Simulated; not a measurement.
input.yaml

```yaml
crystal:
  lattice:
    - [3.2332546708, 0.0, 0.0]
    - [-1.6166273354, 2.8000806818, 0.0]
    - [0.0, 0.0, 5.117812463]
  atoms:
    - { symbol: Hf, position: [0.3333333333, 0.6666666667, 0.25] }
    - { symbol: Hf, position: [0.6666666667, 0.3333333333, 0.75] }
hamiltonian:
  xc: rpbe
  pseudopotentials:
    kind: paw
    paw:
      Hf: "pseudopotentials/Hf.paw"
basis:
  ecutwfc: 420
  fft_grid_basis: typed
kpoints:
  mp_grid: { grid: [18, 18, 10], shift: [0, 0, 0] }
magnetization:
  spin_polarized: false
scf:
  occupations: { method: fermi_dirac, width: 0.1 }
```

Terminal output

```
Engine: dft, x86_64-unknown-linux-gnu
Pseudopotentials: kind: paw
Pseudopotential: Hf, paw, valence charge 26, recommended cutoff 420 eV (normal) 
Functional definition: RPBE
  parameter kappa = 0.804
  parameter beta = 0.06672455060314922
  exchange = rpbe_x(kappa = kappa, mu = beta*pi^2/3)
  correlation = pbe_c(beta = beta)
Crystal: 2 atoms, lattice volume = 46.333 Å³
Basis set: ecut = 420 eV, 929 PW (Γ)
Bands: 32, of which v1, the nominal top of the filled ones, is band 26 counted from 1 (25 counted from 0)
Symmetry: 24 space group operations
Space group: P63/mmc (ITA 194), of the structure as read, at distance tolerance 3.6e-5 Å
k-points: 222 of 3240
Non-local potential: Hf, projectors of the file, l = 0: 3, l = 1: 2, l = 2: 2, l = 3: 3
PAW form: soft (Blöchl's): semilocal exchange-correlation on the pseudo side does not see the compensation charge
PAW frozen core: Hf, regenerated for the run's functional, and the local potential with it (the file was generated under x = pbe(κ = 0.804, μ = 0.2195149727645171), c = pbe(β = 0.06672455060314922))
PAW one-centre angular grid: Hf, 590 points (default); XC on 64 Gauss nodes
Initial density: superposition of atomic densities (neutral atoms: chi_scale 0, normalization atom), corrected by the library's trained network
Initial wavefunctions: pseudopotential atomic-orbital guess
Functional: x = rpbe, c = pbe(β = 0.06672455060314922)
SCF iter   1: F=—  HF=-31467.603911 eV  |F-HF|=—  |Δ(HF+E_count)|=         —  Δρ=3.96e-3  dr2=3.87e-3  ethr=1.77e-3  ⟨swp⟩=4.2  Hψ=23214  notcnv=0
SCF iter   2: F=—  HF=-31467.604963 eV  |F-HF|=—  |Δ(HF+E_count)|=   1.05e-3  Δρ=2.54e-3  dr2=1.80e-3  ethr=7.44e-6  ⟨swp⟩=2.6  Hψ=13463  notcnv=0
SCF iter   3: F=—  HF=-31467.605661 eV  |F-HF|=—  |Δ(HF+E_count)|=   6.98e-4  Δρ=4.93e-4  dr2=8.37e-5  ethr=3.46e-6  ⟨swp⟩=2.0  Hψ=11103  notcnv=0
SCF iter   4: F=—  HF=-31467.605483 eV  |F-HF|=—  |Δ(HF+E_count)|=   1.78e-4  Δρ=3.25e-4  dr2=3.01e-5  ethr=1.61e-7  ⟨swp⟩=2.7  Hψ=13552  notcnv=0
SCF iter   5: F=—  HF=-31467.605483 eV  |F-HF|=—  |Δ(HF+E_count)|=   2.07e-7  Δρ=3.99e-5  dr2=4.67e-7  ethr=5.79e-8  ⟨swp⟩=2.4  Hψ=10428  notcnv=0
SCF iter   6: F=—  HF=-31467.605484 eV  |F-HF|=—  |Δ(HF+E_count)|=   9.28e-7  Δρ=2.05e-5  dr2=8.34e-8  ethr=1.92e-10  ⟨swp⟩=4.3  Hψ=23611  notcnv=0
SCF iter   7: F=-31467.605484 eV  HF=-31467.605484 eV  |F-HF|=1.53e-8  |Δ(HF+E_count)|=   1.81e-7  Δρ=7.33e-6  dr2=2.44e-8  ethr=1.60e-10  ⟨swp⟩=3.2  Hψ=19254  notcnv=0
SCF 1 converged in 7 iterations: F = -31467.605484 eV  dr2 = 2.44e-8
SCF converged after 7 iterations
Free energy (F): -31467.605484 eV
Harris-Foulkes:  -31467.605484 eV  (|F-HF|=1.53e-8)
Internal energy: -31467.549040 eV  (E = F + TS)
E sigma→0 (E₀):  -31467.577262 eV
Entropy (-TS):   -0.056444 eV (-28.222 meV/atom)
Fermi energy:    19.247809 eV
--- Per-component energies (eV) ---
  E_band       = 33.955963
  E_kinetic    = 845.930860
  E_local      = -10325.394584  (includes V_loc(G=0)·N_el)
  E_nonlocal   = -2492.281482
  E_hartree    = 4844.539228
  E_xc         = -600.278137
  E_vxc        = -531.006089  (∫ρ·V_xc dr)
  E_paw        = -13879.106398  (= ΣΔE_a)
  E_vpaw       = 2847.647522  (= ΣTr[D̂ρ^β])
  E_aug_tail   = -0.000002  (compensation charges beyond the density's cutoff)
  E_ewald      = -9860.586571
  E_core_change = -0.371954  (= ΣΔE_core)
  E_smearing   = -0.056444  (= −TS)
  E_closure    = -0.000000  (closes the sum)
  Σ components = -31467.605484   (vs F -31467.605484, Δ=0.00e0)
```

Cost: a run of the calculation behind this (2 atoms in its input) needed 3.1 s of wall time on 4 threads (processor not recorded). The program was a development build.
